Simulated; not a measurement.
A surface is cut from this relaxed crystal of HfB2:

```
Hf B
1.0
     3.14517    0.00000    0.00000
    -1.57258    2.72380    0.00000
     0.00000    0.00000    3.48703
Hf B
1 2
Direct
  0.00000 0.00000 0.00000
  0.33333 0.66667 0.50000
  0.66667 0.33333 0.50000
```

Miller indices refer to the conventional cell of P6/mmm (No. 191), a = 3.145 Å, b = 3.145 Å, c = 3.487 Å, α = 90.00°, β = 90.00°, γ = 120.00°.

Consider the (101) slab of 15 planes, 10.4 Å thick with 15 Å of vacuum as cut; outer planes Hf (top) and B (bottom), all atoms relaxed.

Method: DFT PBE, scalar-relativistic, plane waves, PAW. Plane waves to 420 eV, a k mesh through Γ of 12×8×1 on the computed 15-atom cell and Gaussian smearing (0.10 eV); no spin polarisation. The cell repeats along c with a dipole correction in the vacuum.

The work function is left out: read from the slab's Fermi level and from the bulk's it differs by over 0.3 eV, so the slab is too thin for it. The slab's inner planes relax by over 3 % too, so it holds no bulk-like region.

(1) Estimate the surface energy (mean of both faces).

(2) Predict the dipole of the slab along +c, per cell.

(3) The top two planes lie 0.358 Å apart in the bulk. How does relaxation change this?

With no bulk-like middle, the error of these values can't be bounded. The cut goes through a narrower spacing than the widest between these planes, so another termination is probably cheaper.

Spin-orbit coupling is left out, which matters for the bands of heavy elements.

Results:

(1) 5.00 J/m².

(2) 0.19 e·Å.

(3) The spacing becomes 0.318 Å (-11.0 %).

γ = (E_slab − N·E_bulk)/2A = 8.682 eV / (2 × 13.92 Å²) = 311.9 meV/Å² = 5.00 J/m², with N = 15 atoms. The faces differ by 2.51 eV because the slab carries a dipole: a dipole layer of p per area A shifts the vacuum level by e·p/(ε0·A) = 180.95 V·Å × 0.1929 e·Å / 13.92 Å² = 2.51 eV.

Wall-clock times, where recorded: PBE cell relaxation (3 atoms), 11 s; PBE single point (2 runs, 3 to 15 atoms), 6 to 89 s each; PBE relaxation (15 atoms), 6.4 min. They ran on 4 threads of Arm Neoverse V1. Launch command: `dft run input.yaml --threads 4 --pin off --max-ram 10240MiB --backend cpu --events-out ev --progress --plain --runs-dir out`. Each time covers all that its run computed. The hosts were shared, and the program was a development build.
